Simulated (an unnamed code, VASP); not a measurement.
# Cross-check of BAsH (zigzag BAs ribbon N=2 H edges) between VASP and the unnamed code, part 2 of 2

One calculation is typed for both programs; each brings its own data sets. How far apart do they land? Of the first pair: The structure shown is the start of the unnamed-code relaxation below; VASP solves that cell, so the two are compared at the walk's first step.

VASP 6.6.1 and the unnamed code.

So far: The starting structure; the unnamed code: relaxation, PBE.

## Step 3: VASP: single point, PBE, start cell, pair 1

Level of this step: PBE, zero-moment start; plane waves and PAW (H, B, As) (VASP).

The same cell, functional, mesh and smearing now go to VASP, with its own data sets.

Lines of VASP's logs that name or quote its potential files are left out.

INCAR

```
SYSTEM = BAsH
PREC = Accurate
ENCUT = 420
EDIFF = 1E-06
NELM = 200
ISMEAR = -1
SIGMA = 0.05
LREAL = .FALSE.
ALGO = Normal
GGA = PE
NBANDS = 18
ISPIN = 2
MAGMOM = -0 0 0 0 -0 -0
LORBIT = 11
LWAVE = .FALSE.
LCHARG = .FALSE.
ISIF = 2
LASPH = .TRUE.
GGA_COMPAT = .FALSE.
KPAR = 2
```

POSCAR

```
BAsH
1.0
   13.5700000000      0.0000000000      0.0000000000
    0.0000000000      7.0000000000      0.0000000000
    0.0000000000      0.0000000000      3.3948200000
H B As
2 2 2
Direct
    0.2579218865      0.5000000000      0.0000000000
    0.7420781135      0.5000000000      0.0000000000
    0.3426676492      0.5000000000      0.0000000000
    0.5593220339      0.5000000000      0.5000000000
    0.6315401621      0.5000000000      0.0000000000
    0.4148857775      0.5000000000      0.5000000000
```

KPOINTS

```
Automatic mesh
0
Gamma
1 1 24
0 0 0
```

Potentials, in the order of the species: H, B and As (PBE family, release 64).

The run is started by

```sh
$ mpirun -np 2 vasp_std
```

Numbers of over 12 decimals in the logs are rounded to 6 here.

Output:

```text
[banner, memory and clock lines left out]
running    2 mpi-ranks, on    1 nodes
 distrk:  each k-point on    1 cores,    2 groups
 distr:  one band on    1 cores,    1 groups

 POSCAR found type information on POSCAR H B As
 POSCAR found :  3 types and       6 ions
 LDA part: xc-table for (Slater+PW92), standard interpolation
 POSCAR, INCAR and KPOINTS ok, starting setup
 FFT: planning ... GRIDC
 FFT: planning ... GRID_SOFT
 FFT: planning ... GRID
 WAVECAR not read
 entering main loop
       N       E                     dE             d eps       ncg     rms          rms(c)
DAV:   1     0.878714513113E+02    0.87871E+02   -0.50079E+03   936   0.584E+02
DAV:   2    -0.175771688571E+02   -0.10545E+03   -0.98618E+02  1304   0.125E+02
DAV:   3    -0.294262705069E+02   -0.11849E+02   -0.11751E+02  1216   0.490E+01
DAV:   4    -0.296477722479E+02   -0.22150E+00   -0.22112E+00  1326   0.779E+00
DAV:   5    -0.296526449927E+02   -0.48727E-02   -0.48710E-02  1256   0.107E+00    0.827E+00
DAV:   6    -0.279046319828E+02    0.17480E+01   -0.80534E+00  1204   0.104E+01    0.440E+00
DAV:   7    -0.275997325364E+02    0.30490E+00   -0.83865E-01  1228   0.465E+00    0.222E+00
DAV:   8    -0.274684904605E+02    0.13124E+00   -0.31834E-01  1210   0.242E+00    0.497E-01
DAV:   9    -0.274595398728E+02    0.89506E-02   -0.24419E-02  1276   0.818E-01    0.312E-01
DAV:  10    -0.274574187304E+02    0.21211E-02   -0.28678E-03  1060   0.292E-01    0.189E-01
DAV:  11    -0.274555770679E+02    0.18417E-02   -0.24061E-03  1112   0.264E-01    0.925E-02
DAV:  12    -0.274559371320E+02   -0.36006E-03   -0.52459E-04  1028   0.127E-01    0.706E-02
DAV:  13    -0.274565117460E+02   -0.57461E-03   -0.50015E-04   976   0.113E-01    0.354E-02
DAV:  14    -0.274570166770E+02   -0.50493E-03   -0.22505E-04  1106   0.716E-02    0.389E-02
[...]
DAV:  18    -0.274587812311E+02   -0.10965E-03   -0.79531E-06  1062   0.155E-02    0.404E-03
DAV:  19    -0.274588382541E+02   -0.57023E-04   -0.86045E-06  1030   0.141E-02    0.430E-03
DAV:  20    -0.274588461143E+02   -0.78601E-05   -0.12143E-06   992   0.563E-03    0.221E-03
DAV:  21    -0.274588511716E+02   -0.50573E-05   -0.46617E-07   810   0.334E-03    0.126E-03
DAV:  22    -0.274588536335E+02   -0.24619E-05   -0.21540E-07   872   0.192E-03    0.285E-04
DAV:  23    -0.274588547001E+02   -0.10666E-05   -0.66804E-08   816   0.993E-04    0.299E-04
DAV:  24    -0.274588557682E+02   -0.10681E-05   -0.76973E-08   788   0.844E-04    0.951E-05
DAV:  25    -0.274588561315E+02   -0.36335E-06   -0.26696E-08   826   0.456E-04
   1 F= -.27458856E+02 E0= -.27458855E+02  d E =-.296728E-05  mag=     0.0000
```

Hardware: 2 MPI ranks of Intel Xeon Platinum 8559C (Emerald Rapids), shared host.

OUTCAR, selected parts (step 3):

```text
ion  position               nearest neighbor table
   1  0.258  0.500  0.000-   3 1.15
   2  0.742  0.500  0.000-   5 1.50
   3  0.343  0.500  0.000-   1 1.15   6 1.96   6 1.96
   4  0.559  0.500  0.500-   6 1.96   5 1.96   5 1.96
   5  0.632  0.500  0.000-   2 1.50   4 1.96   4 1.96
   6  0.415  0.500  0.500-   4 1.96   3 1.96   3 1.96

  LATTYP: Found a simple orthorhombic cell.
 ALAT       =     3.3948200000
 B/A-ratio  =     2.0619649937
 C/A-ratio  =     3.9972664236

 Subroutine GETGRP returns: Found  4 space group operations
 (whereof  4 operations were pure point group operations)

The static configuration has the point symmetry C_2v.

 Found     13 irreducible k-points:

   k-points           NKPTS =     13   k-points in BZ     NKDIM =     13   number of bands    NBANDS=     18

   dimension x,y,z NGX =    96 NGY =   48 NGZ =   24
   dimension x,y,z NGXF=   192 NGYF=   96 NGZF=   48

   ENCUT  =  420.0 eV  30.87 Ry    5.56 a.u.  22.68 11.70  5.67*2*pi/ulx,y,z

   NELECT =      18.0000    total number of electrons

 k-points in reciprocal lattice and weights: Automatic mesh
   0.00000000  0.00000000  0.00000000       0.042
   0.00000000  0.00000000  0.04166667       0.083
   0.00000000  0.00000000  0.08333333       0.083
   0.00000000  0.00000000  0.12500000       0.083
   0.00000000  0.00000000  0.16666667       0.083
   0.00000000  0.00000000  0.20833333       0.083
   0.00000000  0.00000000  0.25000000       0.083
   0.00000000  0.00000000  0.29166667       0.083
   0.00000000  0.00000000  0.33333333       0.083
   0.00000000  0.00000000  0.37500000       0.083
   0.00000000  0.00000000  0.41666667       0.083
   0.00000000  0.00000000  0.45833333       0.083
   0.00000000  0.00000000  0.50000000       0.042

 average (electrostatic) potential at core
       1 -39.3904       2 -41.1161       3 -35.4025       4 -35.9271       5 -57.2819
       6 -57.0872

 E-fermi :  -2.2612

 spin component 1
 k-point     1 :       0.0000    0.0000    0.0000
  band No.  band energies     occupation
    ...
      5      -5.9305      1.00000
      6      -5.6960      1.00000
      7      -5.6553      1.00000
      8      -4.5973      1.00000
      9      -4.5274      1.00000
     10      -0.0899      0.00000
     11       0.2341      0.00000
     12       0.4053      0.00000
     13       0.7804      0.00000
     14       1.3975      0.00000
    ...

 k-point     2 :       0.0000    0.0000    0.0417
  band No.  band energies     occupation
    ...
      5      -5.9105      1.00000
      6      -5.8502      1.00000
      7      -5.6234      1.00000
      8      -4.7152      1.00000
      9      -4.5071      1.00000
     10      -0.0956      0.00000
     11       0.3671      0.00000
     12       0.4463      0.00000
     13       0.8128      0.00000
     14       1.4748      0.00000
    ...

 k-point     3 :       0.0000    0.0000    0.0833
  band No.  band energies     occupation
    ...
      5      -6.1692      1.00000
      6      -5.8504      1.00000
      7      -5.6403      1.00000
      8      -5.0289      1.00000
      9      -4.4463      1.00000
     10      -0.1156      0.00000
     11       0.4583      0.00000
     12       0.7948      0.00000
     13       0.8996      0.00000
     14       1.6202      0.00000
    ...

 k-point     4 :       0.0000    0.0000    0.1250
  band No.  band energies     occupation
    ...
      5      -6.5919      1.00000
      6      -5.7506      1.00000
      7      -5.7136      1.00000
      8      -5.4388      1.00000
      9      -4.3456      1.00000
     10      -0.1586      0.00000
     11       0.4686      0.00000
     12       0.9967      0.00000
     13       1.3776      0.00000
     14       1.7556      0.00000
    ...

 k-point     5 :       0.0000    0.0000    0.1667
  band No.  band energies     occupation
    ...
      5      -7.0529      1.00000
      6      -6.0026      1.00000
      7      -5.7007      1.00000
      8      -5.6120      1.00000
      9      -4.2060      1.00000
     10      -0.2380      0.00000
     11       0.4376      0.00000
     12       1.1360      0.00000
     13       1.8709      0.00000
     14       1.9742      0.00000
    ...

 k-point     6 :       0.0000    0.0000    0.2083
  band No.  band energies     occupation
    ...
      5      -7.4964      1.00000
      6      -6.4263      1.00000
      7      -5.8265      1.00000
      8      -5.4356      1.00000
      9      -4.0290      1.00000
     10      -0.3695      0.00000
     11       0.3776      0.00000
     12       1.3066      0.00000
     13       1.9156      0.00000
     14       2.0602      0.00000
    ...

  Total        0.5062408      0.4904273     -0.9907112      0.0000000      0.0000000      0.0000000
  in kB        2.5152031      2.4366357     -4.9222426      0.0000000      0.0000000      0.0000000
  external PRESSURE =       0.0098654 kB  Pullay stress =       0.0000000 kB

  energy-cutoff  :      420.00
  volume of cell :      322.47
      direct lattice vectors                 reciprocal lattice vectors
    13.570000000  0.000000000  0.000000000     0.073691968  0.000000000  0.000000000
     0.000000000  7.000000000  0.000000000     0.000000000  0.142857143  0.000000000
     0.000000000  0.000000000  3.394820000     0.000000000  0.000000000  0.294566428

 POSITION                                       TOTAL-FORCE (eV/Angst)
 -----------------------------------------------------------------------------------
      3.50000      3.50000      0.00000        -1.146317      0.000000      0.000000
     10.07000      3.50000      0.00000         0.106511      0.000000      0.000000
      4.65000      3.50000      0.00000         1.410056      0.000000      0.000000
      7.59000      3.50000      1.69741         1.035299      0.000000      0.000000
      8.57000      3.50000      0.00000        -1.002229      0.000000      0.000000
      5.63000      3.50000      1.69741        -0.403321      0.000000      0.000000
 -----------------------------------------------------------------------------------
    total drift:                                0.000087      0.000000     -0.000000

  FREE ENERGIE OF THE ION-ELECTRON SYSTEM (eV)
  ---------------------------------------------------
  free  energy   TOTEN  =       -27.4588561315 eV

  energy  without entropy=      -27.4588531642  energy(sigma->0) =      -27.45885465

 total charge
# of ion       s       p       d       tot
------------------------------------------
    1        0.635   0.026   0.000   0.660
    2        0.532   0.018   0.000   0.550
    3        0.716   1.170   0.000   1.886
    4        0.677   1.135   0.000   1.811
    5        1.153   1.717   0.064   2.935
    6        1.165   1.715   0.065   2.945
--------------------------------------------------
tot          4.878   5.781   0.129  10.788

 magnetization (x)
# of ion       s       p       d       tot
------------------------------------------
    1        0.000  -0.000   0.000   0.000
    2        0.000   0.000   0.000   0.000
    3        0.000  -0.000   0.000  -0.000
    4       -0.000  -0.000   0.000  -0.000
    5       -0.000   0.000   0.000   0.000
    6        0.000   0.000  -0.000   0.000
--------------------------------------------------
tot          0.000   0.000   0.000   0.000

[... 3 further parts left out ...]
```

## Step 4: Comparison

Known differences besides the potentials themselves: the data sets hold 38 valence electrons in the unnamed code (on its default PAW (the set named soft_2) files) and 18 in VASP. Total energies have different zeros and are not compared.

Forces (eV/Å; atoms numbered as in POSCAR):

| atom | unnamed code x, y, z | VASP x, y, z |
| --- | --- | --- |
| H1 | -1.135, 0.000, 0.000 | -1.146, 0.000, 0.000 |
| H2 | 0.001, 0.000, 0.000 | 0.107, 0.000, 0.000 |
| B3 | 1.460, 0.000, 0.000 | 1.410, 0.000, 0.000 |
| B4 | 1.021, 0.000, 0.000 | 1.035, 0.000, 0.000 |
| As5 | -0.952, 0.000, 0.000 | -1.002, 0.000, 0.000 |
| As6 | -0.396, 0.000, 0.000 | -0.403, 0.000, 0.000 |

The forces differ by 30 meV/Å r.m.s., which is 5.4 % of the r.m.s. force of 0.555 eV/Å (both taken over all components). Moments aren't recorded for both runs of this pair, so they may hold unlike magnetic states.

## Step 5: Further runs

Further runs change the set-up of one program: the unnamed code's method, potentials or start, or VASP's data sets, cutoff or form of LDA. The table gives that difference for each run.

| run | r.m.s. force difference (meV/Å) |
| --- | --- |
| as above | 30 |
| VASP with the data sets H, B and As_d and a cutoff of 520 eV | 15 |

## Step 6: unnamed code: relaxation, PBE

This run makes the geometry at which the two programs are then compared.

The structure compared here is the end of the unnamed-code relaxation.

This is the run of step 2 again, met here at its other cell.

## Step 7: VASP: single point, PBE, cell relaxed in part, pair 2

The same cell, functional, mesh and smearing now go to VASP, with its own data sets.

INCAR: that of step 3 with these lines changed.

```diff
@@ -2,3 +2,3 @@
 PREC = Accurate
-ENCUT = 420
+ENCUT = 500
 EDIFF = 1E-06
```

POSCAR

```
BAsH
1.0
   13.5700000000      0.0000000000      0.0000000000
    0.0000000000      7.0000000000      0.0000000000
    0.0000000000      0.0000000000      3.3953863359
H B As
2 2 2
Direct
    0.2576200149      0.5000000000      0.0000000000
    0.7391872229      0.5000000000      0.0000000000
    0.3456294964      0.5000000000      0.0000000000
    0.5615270075      0.5000000000      0.5000000000
    0.6284770586      0.5000000000      0.0000000000
    0.4159748216      0.5000000000      0.5000000000
```

KPOINTS is that of step 3.

The run is started by

```sh
$ mpirun -np 2 vasp_std
```

Output:

```text
[... set-up lines as in an earlier step ...]
 entering main loop
       N       E                     dE             d eps       ncg     rms          rms(c)
DAV:   1     0.962723879135E+02    0.96272E+02   -0.54231E+03   936   0.669E+02
DAV:   2    -0.164278320422E+02   -0.11270E+03   -0.10559E+03  1392   0.128E+02
DAV:   3    -0.294272923275E+02   -0.12999E+02   -0.12905E+02  1214   0.512E+01
DAV:   4    -0.296777710108E+02   -0.25048E+00   -0.24996E+00  1332   0.845E+00
[...]
DAV:  21    -0.275232466583E+02   -0.30110E-05   -0.34087E-07   890   0.285E-03    0.421E-04
DAV:  22    -0.275232488685E+02   -0.22102E-05   -0.22035E-07   844   0.177E-03    0.555E-04
DAV:  23    -0.275232496580E+02   -0.78948E-06   -0.51283E-08   848   0.921E-04
   1 F= -.27523250E+02 E0= -.27523249E+02  d E =-.199202E-05  mag=    -0.0000
```

OUTCAR, selected parts (step 7):

```text
  Total        0.3410731      0.5340101      0.3920817      0.0000000      0.0000000      0.0000000
  in kB        1.6943027      2.6527294      1.9476911      0.0000000      0.0000000      0.0000000
  external PRESSURE =       2.0982411 kB  Pullay stress =       0.0000000 kB

 POSITION                                       TOTAL-FORCE (eV/Angst)
 -----------------------------------------------------------------------------------
      3.49590      3.50000      0.00000        -0.005493      0.000000      0.000000
     10.03077      3.50000      0.00000         0.098119      0.000000      0.000000
      4.69019      3.50000      0.00000        -0.057147      0.000000      0.000000
      7.61992      3.50000      1.69769        -0.000789      0.000000      0.000000
      8.52843      3.50000      0.00000        -0.031525      0.000000      0.000000
      5.64478      3.50000      1.69769        -0.003165      0.000000      0.000000
 -----------------------------------------------------------------------------------
    total drift:                               -0.000085      0.000000      0.000000

  FREE ENERGIE OF THE ION-ELECTRON SYSTEM (eV)
  ---------------------------------------------------
  free  energy   TOTEN  =       -27.5232496580 eV

  energy  without entropy=      -27.5232476660  energy(sigma->0) =      -27.52324866

 magnetization (x)
# of ion       s       p       d       tot
------------------------------------------
    1        0.000   0.000   0.000   0.000
    2       -0.000   0.000   0.000  -0.000
    3       -0.000  -0.000   0.000  -0.000
    4       -0.000   0.000   0.000  -0.000
    5       -0.000   0.000   0.000  -0.000
    6        0.000   0.000  -0.000   0.000
--------------------------------------------------
tot         -0.000   0.000  -0.000  -0.000

[... 1 part as in an earlier step ...]

[... 2 further parts left out ...]
[key lines of the parts left out:]
E-fermi :  -2.3240
```

## Step 8: Side by side

What differs besides the data sets and the points named for the pairs above, as far as they apply: the data sets hold 38 valence electrons in the unnamed code (on its default PAW (the set named soft_2) files) and 18 in VASP; the cutoff is 420 eV in the unnamed code and 500 eV in VASP; the unnamed code's pressure holds a Pulay correction, VASP's none. Total energies have different zeros and are not compared.

Both answers:

| quantity | unnamed code | VASP | difference |
| --- | --- | --- | --- |
| pressure (GPa) | 0.09 | 0.21 | -0.12 |

Forces (eV/Å; atoms numbered as in POSCAR):

| atom | unnamed code x, y, z | VASP x, y, z |
| --- | --- | --- |
| H1 | 0.001, 0.000, 0.000 | -0.005, 0.000, 0.000 |
| H2 | 0.001, 0.000, 0.000 | 0.098, 0.000, 0.000 |
| B3 | 0.000, 0.000, 0.000 | -0.057, 0.000, 0.000 |
| B4 | 0.000, 0.000, 0.000 | -0.001, 0.000, 0.000 |
| As5 | 0.001, 0.000, 0.000 | -0.032, 0.000, 0.000 |
| As6 | -0.002, 0.000, 0.000 | -0.003, 0.000, 0.000 |

The forces differ by 28 meV/Å r.m.s., where the r.m.s. force is 0.001 eV/Å in the unnamed code and 0.028 eV/Å in VASP: the atoms lie near their places of rest in the unnamed code, so a percentage would say little (all taken over all components).

## Step 9: Outcome

| Item | Value |
| --- | --- |
| r.m.s. force difference (single point, PBE, start cell, pair 1) | 5.4 % of the r.m.s. force |
| r.m.s. force difference (single point, PBE, cell relaxed in part, pair 2) | 28 meV/Å |

In words: The r.m.s. force difference is 28 meV/Å (single point, PBE, cell relaxed in part, pair 2), beyond the 12 meV/Å picked in this series as the mark of a large difference. The data sets hold unlike numbers of valence electrons (38 in the unnamed code and 18 in VASP), so part of the differences may come from the potentials. Single point, PBE, start cell, pair 1, VASP with the data sets H, B and As_d and a cutoff of 520 eV: r.m.s. force difference goes from 30 to 15 meV/Å. What causes the difference of the single point, PBE, cell relaxed in part, pair 2 pair stays open here. Such differences can come from data sets, numerical settings and the points named under the comparisons, not from the functional's error against experiment.

[Lines on the potential files, build, host, timing and source positions are cut from VASP's logs without a mark.]

[Logs are printed without paths, hosts, clocks, repeated set-up lines and the standing remarks that a program may print on its own settings, such as how far it seeks lower states.]

[Hosts, paths, dates, database ids (printed as entryN), source tags and the programs' standing remarks are cut or masked in the printed files.]

[VASP runs that did not converge can be left out without a line of their own.]
